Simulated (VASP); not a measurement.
# CdSe: relaxation with set parts of the cell free, by free to move

CdSe, P1 (no. 1), 4 atoms in the cell. PBEsol, constrained relaxation; PAW potentials Cd, Se (PBE set).

| Free to move | Volume (Å³/atom) | Pressure in a fresh run at the final cell (GPa) | Pressure printed at the end of the relaxation (GPa) | Ionic steps, all stages | Electronic steps, all stages |
|---|---|---|---|---|---|
| atoms | 28.558 | -0.78 | -0.78 | 18 | 115 |
| atoms, shape and volume | 28.138 | -0.03 | -0.03 | 14 | 106 |
| atoms and shape at fixed volume | 28.558 | -0.78 | -0.78 | 20 | 132 |
| shape alone | 28.558 | -0.80 | -0.80 | 12 | 88 |
| shape and volume | 28.114 | 0.00 | 0.01 | 13 | 95 |
| volume alone | 28.202 | 0.01 | 0.02 | 8 | 70 |
| atoms and volume | 28.133 | -0.01 | -0.01 | 21 | 130 |
| atoms and the z components of the lattice | 28.304 | -0.33 | -0.33 | 27 | 151 |
| atoms and the x and y components of the lattice | 28.174 | -0.09 | -0.09 | 27 | 156 |
| atoms and the y and z components of the lattice | 28.151 | -0.05 | -0.05 | 20 | 128 |

Limits: the start was distorted on purpose (random strain, atoms moved at random), so the space group given is the start's and not the crystal's.

## Input of the first row

INCAR.step1:
```
ALGO = Normal
EDIFF = 1E-6
EDIFFG = -0.01
ENCUT = 400
GGA = PS
IBRION = 2
ISIF = 2
ISMEAR = 0
ISYM = 0
KPAR = 4
LASPH = True
LCHARG = False
LREAL = False
LWAVE = False
NELM = 100
NSW = 80
POTIM = 0.5
PREC = Accurate
SIGMA = 0.05
```

INCAR.step3, as INCAR.step1 but for:
```
- EDIFFG = -0.01
- IBRION = 2
- NSW = 80
- POTIM = 0.5
+ NSW = 0
```

KPOINTS:
```
k-points
0
Gamma
  5 5 3
```

POSCAR.step1:
```
CdSe
1.0
    4.3148600000     -0.0103530000     -0.0044400000
   -2.1663960000      3.7628000000      0.0213510000
   -0.0072490000      0.0360650000      7.0455930000
Cd Se
2 2
Direct
    0.6750750000      0.3362790000      0.4993970000
    0.3245510000      0.6706510000      0.0001600000
    0.6641040000      0.3332960000      0.8846220000
    0.3362700000      0.6597740000      0.3858200000
```

POSCAR.step3:
```
CdSe
1.0
    4.3148600000     -0.0103530000     -0.0044400000
   -2.1663960000      3.7628000000      0.0213510000
   -0.0072490000      0.0360650000      7.0455930000
Cd Se
2 2
Direct
    0.6668951648      0.3329762038      0.5045406851
    0.3325603571      0.6651037858      0.0043419875
    0.6644171106      0.3322659178      0.8805281971
    0.3361273676      0.6696540926      0.3805881303
```

Commands (each step's output is kept before the next begins):
```
cat potpaw_PBE.64/Cd/POTCAR potpaw_PBE.64/Se/POTCAR > POTCAR
cp INCAR.step1 INCAR
cp POSCAR.step1 POSCAR
mpirun -np 4 vasp_std > vasp.out
cp CONTCAR POSCAR
mpirun -np 4 vasp_std > vasp.out
# POSCAR: the CONTCAR of the step before
cp INCAR.step3 INCAR
cp POSCAR.step3 POSCAR
mpirun -np 4 vasp_std > vasp.out
```

Changes of the last row against the first:
```
(steps 1 and 2)
- ISIF = 2
+ ISIF = 3
+ LATTICE_CONSTRAINTS = .FALSE. .TRUE. .TRUE.
```

VASP 6.6.1 took 323 s on 4 cores (Intel Xeon Platinum 8259CL @ 2.50GHz (Skylake/Cascade Lake)), a shared host.
